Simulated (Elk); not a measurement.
# Core levels through a slab: Bi (111), 4 layers

The slab, cut from the fcc crystal, was relaxed on PAW files and then solved with all electrons (bulk row: 10×10×4 mesh):

```
CELL_PARAMETERS angstrom
3.55199 0.00000 0.00000
-1.77599 3.07611 0.00000
0.00000 0.00000 21.70060
ATOMIC_POSITIONS crystal
Bi 0.00000 0.00000 0.29832
Bi 0.33333 0.66667 0.42422
Bi 0.66667 0.33333 0.57578
Bi 0.00000 0.00000 0.70168
```

Computed with Elk 11.2.3 (with local patches); functional PBE, scalar-relativistic. Settings: a Γ-centred 10×10×1 k mesh, Fermi–Dirac smearing of 0.05 eV, R·Kmax = 7, lmax = 8, sphere radii Bi 2.79 bohr, no spin polarisation. Methods: all-electron APW+lo with Dirac cores.

Spin–orbit coupling is left out of the bands (the Dirac cores keep it), which matters for the heavy atoms. Elk's basis wasn't converged run by run.

Kohn–Sham Bi 4f7/2 levels count as depth below the Fermi level.

```tsv
atom	height (Å)	level (eV)	sphere charge (e)
Bi1	0.00	145.49	81.059
Bi2	2.73	145.54	81.060
bulk	–	145.64	81.064
```

Problem. What work function follows from the Coulomb potential in the vacuum?

Solution. 4.12 eV.

Problem. With half a 4f7/2 hole on the outer or on the middle atom of every cell, what is the shift of the outer atom?

Solution. -0.08 eV (transition-state eigenvalues; 155.37 against 155.45 eV), where the ground-state levels alone give -0.05 eV. The difference, -0.03 eV, is the final state's part, for a whole layer of holes, and lies within the error of the set-up. The hole is shared by both spins, which puts the absolute values above those of a spin-polarised hole, and the one-sided hole has no dipole correction.

Run times: 4 timed runs behind this (inputs of 3 to 4 atoms) took 16 to 58 s of wall time each, on 2 threads of Arm Neoverse V1. Launch command: `OMP_NUM_THREADS=2 elk`. The hosts were shared with other jobs.
